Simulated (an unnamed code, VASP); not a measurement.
GeSe: VASP beside the unnamed code

Contents of INCAR:

```
SYSTEM = GeSe
PREC = Accurate
ENCUT = 520
EDIFF = 1E-6
ISMEAR = 0
SIGMA = 0.01
LREAL = .False.
LASPH = .True.
NELM = 100
ALGO = Fast
ISIF = 2
LWAVE = .False.
LCHARG = .False.
LDIPOL = .True.
IDIPOL = 3
DIPOL = 0.5 0.5 0.500
GGA = PE
NBANDS = 72
```

Contents of KPOINTS:

```
regular mesh
0
Gamma
  5 5 1
  0 0 0
```

Contents of POSCAR:

```
GeSe
1.0
    3.8300000000      0.0000000000      0.0000000000
    0.0000000000      4.3800000000      0.0000000000
    0.0000000000      0.0000000000     27.5738200000
Ge Se
6 6
Direct
    0.7500000000      0.8978748115      0.2517686046
    0.2500000000      0.3934190065      0.3477273618
    0.7500000000      0.6101511090      0.4494830810
    0.2500000000      0.1101511090      0.5505169190
    0.7500000000      0.8934190065      0.6522726382
    0.2500000000      0.3978748115      0.7482313954
    0.2500000000      0.4969233123      0.2553903696
    0.7500000000     -0.0053703167      0.3427241353
    0.2500000000      1.0040020774      0.4582393117
    0.7500000000      0.5040020774      0.5417606883
    0.2500000000      0.4946296833      0.6572758647
    0.7500000000     -0.0030766877      0.7446096304
```

Input for the unnamed code:

```yaml
crystal:
  lattice:
    - [3.83, 0.0, 0.0]
    - [0.0, 4.38, 0.0]
    - [0.0, 0.0, 27.57382]
  atoms:
    - { symbol: Ge, position: [0.75, 0.8978748115, 0.2517686046] }
    - { symbol: Se, position: [0.25, 0.4969233123, 0.2553903696] }
    - { symbol: Se, position: [0.75, -0.0053703167, 0.3427241353] }
    - { symbol: Ge, position: [0.25, 0.3934190065, 0.3477273618] }
    - { symbol: Ge, position: [0.75, 0.610151109, 0.449483081] }
    - { symbol: Se, position: [0.25, 1.0040020774, 0.4582393117] }
    - { symbol: Se, position: [0.75, 0.5040020774, 0.5417606883] }
    - { symbol: Ge, position: [0.25, 0.110151109, 0.550516919] }
    - { symbol: Ge, position: [0.75, 0.8934190065, 0.6522726382] }
    - { symbol: Se, position: [0.25, 0.4946296833, 0.6572758647] }
    - { symbol: Se, position: [0.75, -0.0030766877, 0.7446096304] }
    - { symbol: Ge, position: [0.25, 0.3978748115, 0.7482313954] }
scf:
  occupations: { method: fixed }
  n_extra_bands: 4
output:
  eigenvalues: true
kpoints:
  mp_grid: { grid: [5, 5, 1] }
efield:
  axis: 3
  dipole_correction: true
hamiltonian:
  xc: pbe
```

Alike in both runs: task single point; functional PBE; k mesh 5 × 5 × 1; no spin polarisation.

|  | VASP | unnamed code |
| --- | --- | --- |
| version | VASP 6.6.1 | unnamed code |
| potentials or method | VASP PAW PBE potentials, release 64 (Ge_d, Se) | scalar-relativistic, plane waves, PAW |
| plane-wave cutoff (eV) | 520 | 420 |
| occupations | gaussian, width 0.01 eV | fixed |
| valence electrons in the cell | 120 | 180 |

```csv
,VASP,unnamed code,unnamed code less VASP
gap on the k mesh at the Fermi level (eV),0.80,0.80,+0.006
least direct gap on the mesh (eV),1.01,1.02,+0.012
```

The two sets of potentials don't hold the same shells in valence.

Cost of the runs:

|  | VASP | unnamed code |
| --- | --- | --- |
| wall time | not given | 7.6 s |
| run on | 1 core | 8 threads |
| processor | AMD EPYC 9R45 (Zen 5) | Arm Neoverse V2 |
| launch command | `mpirun -np 1 vasp_std > vasp.out` | `dft run input.yaml --threads 8 --pin off --max-ram 22528MiB --backend cpu --events-out ev --progress --plain --runs-dir out` |

Each run was timed once on a shared host, so it is rough. A time includes anything else that the run computed. The unnamed code was a development build.
